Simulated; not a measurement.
# LuH2 (fluorite): a single-point run

Aim: a sound single-point run of LuH2 (fluorite). The structure is shown as the input types it.

Computed with an electronic-structure code (DFT r2SCAN, scalar-relativistic, plane waves, PAW, unless a step's input says otherwise).

4 further runs of the same task are left out: 2 that didn't finish, 2 set aside as unsound or not needed. Runs told in other sessions of the task aren't counted.

## (1) The starting structure

The structure is cubic, space group Fm-3m (No. 225). The conventional cell has a = 3.495 Å, b = 3.495 Å, c = 3.495 Å, α = 90.00°, β = 90.00°, γ = 90.00°. Lu (site symmetry m-3m) has 8 H at 1.51 Å in its first shell of neighbours. Around H (site symmetry -43m) lie 4 Lu at 1.51 Å.

Coordinates:

```cif
data_structure
_symmetry_space_group_name_H-M 'P 1'
_symmetry_Int_Tables_number 1
_cell_length_a 2.4712
_cell_length_b 2.4712
_cell_length_c 2.4712
_cell_angle_alpha 60.000
_cell_angle_beta 60.000
_cell_angle_gamma 60.000
_cell_volume 10.67
loop_
_atom_site_label
_atom_site_type_symbol
_atom_site_fract_x
_atom_site_fract_y
_atom_site_fract_z
_atom_site_occupancy
Lu1 Lu 0.00000 0.00000 0.00000 1
H1 H 0.25000 0.25000 0.25000 1
H2 H 0.75000 0.75000 0.75000 1
```

## (2) Running it

The input, input.yaml:

```yaml
crystal:
  lattice:
    - [0.0, 1.74738156, 1.74738156]
    - [1.74738156, 0.0, 1.74738156]
    - [1.74738156, 1.74738156, 0.0]
  atoms:
    - { symbol: Lu, position: [0.0, 0.0, 0.0] }
    - { symbol: H, position: [0.25, 0.25, 0.25] }
    - { symbol: H, position: [0.75, 0.75, 0.75] }
basis:
  ecutwfc: 500
  ecutrho_ratio: 4
kpoints:
  mp_grid: { grid: [12, 12, 12] }
hamiltonian:
  xc: r2scan
scf:
  occupations: { method: gaussian, width: 0.05 }
  max_iter: 60
output:
  forces: true
  stress: true
```

Started as:

```
dft run input.yaml --threads 4 --pin off --max-ram 7168MiB --backend cpu --events-out ev --progress --plain --runs-dir out
```

**Question.** How will this run end, and is anything wrong with its input?

The run converged and reported no error. It gives a pressure of 680 GPa, which is large; a structure far from rest gives such values too, whatever the setting.

The structure was scaled down until the atoms press into each other. The shortest distance in the input is 1.51 Å, between atoms 1 (Lu) and 2 (H).

The cure: restore the intended size.

Of two timed runs behind this (inputs of 3 atoms), the shorter took 1 s of wall time and the longer 1.7 s, on 4 threads of Arm Neoverse V2. Among them: r2SCAN single point, 1.7 s. The hosts were shared, so the times are rough. The program was a development build.
